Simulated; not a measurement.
The calculation used DFT PBE, scalar-relativistic, plane waves, PAW. All cells share a 420 eV cutoff and Γ-centred k meshes spaced about 0.3 Å⁻¹ or finer (0.25 for metals, 2π included). No spin polarisation.

Relaxed forms of ZrInSe₃:

Cell 1.

```
Zr In Se
1.0
     3.45461    1.99452    6.51424
    -3.45461    1.99452    6.51424
     0.00000   -3.98904    6.51424
Zr In Se
2 2 6
Direct
  0.84110 0.84110 0.84110
  0.15890 0.15890 0.15890
  0.63743 0.63743 0.63743
  0.36257 0.36257 0.36257
  0.96334 0.56846 0.21497
  0.21497 0.96334 0.56846
  0.56846 0.21497 0.96334
  0.03666 0.43154 0.78502
  0.78502 0.03666 0.43154
  0.43154 0.78502 0.03666
```

Cell 2.

```
Zr In Se
1.0
     3.51022    2.02663    6.52809
    -3.51022    2.02663    6.52809
     0.00000   -4.05326    6.52809
Zr In Se
2 2 6
Cartesian
  0.0000 0.0000 13.0171
  0.0000 0.0000 6.5672
  0.0000 0.0000 18.1527
  0.0000 0.0000 1.4316
  0.8216 -2.0479 11.4242
  1.3628 1.7355 11.4242
  -2.1844 0.3124 11.4242
  2.1844 -0.3124 8.1600
  -1.3628 -1.7355 8.1600
  -0.8216 2.0479 8.1600
```

Task: How do gap and energy differ between these forms?

Result: Gaps on the mesh: 0.61 eV for cell 2, none for cell 1. Lowest in energy is cell 1; cell 2 lies 19 meV/atom higher. The widest gap doesn't belong to the lowest form. Counting Se atoms around In and Zr (those within 1.25 times the shortest such distance or 1.15 times the sum of covalent radii; a plus sign parts nearer from farther groups): cell 1 (ilmenite type, R-3, 26.9 Å³/atom) has Zr 6, In 3+3; cell 2 (R-3, 27.9 Å³/atom) has Zr 6, In 3.

Gaps are read on each cell's k mesh and can be smaller between its points; Kohn–Sham gaps at this level usually fall short of measured ones, and a small gap can close altogether. The k mesh leaves some 4 meV/atom of noise in the energy of each metallic cell. No dispersion correction is applied, so the spacing and binding between layers, chains or molecules are poorly described (R-3 at 27.9 Å³/atom), and this can change margins and order among such cells. Cells relaxed within their symmetry can be saddle points. Some structure types and database cells were kept out of the candidates from the start, so a known form may be missing.

Two of the runs behind this (PBE cell relaxation; inputs of 10 atoms) took 14 min of wall time each, on one thread of Intel Xeon at 2.5 GHz (Skylake/Cascade Lake). Launch command: `dft run input.yaml --threads 1 --pin off --max-ram 2560MiB --backend cpu --events-out ev --progress --plain --runs-dir out`. The hosts were shared, and the program was a development build.
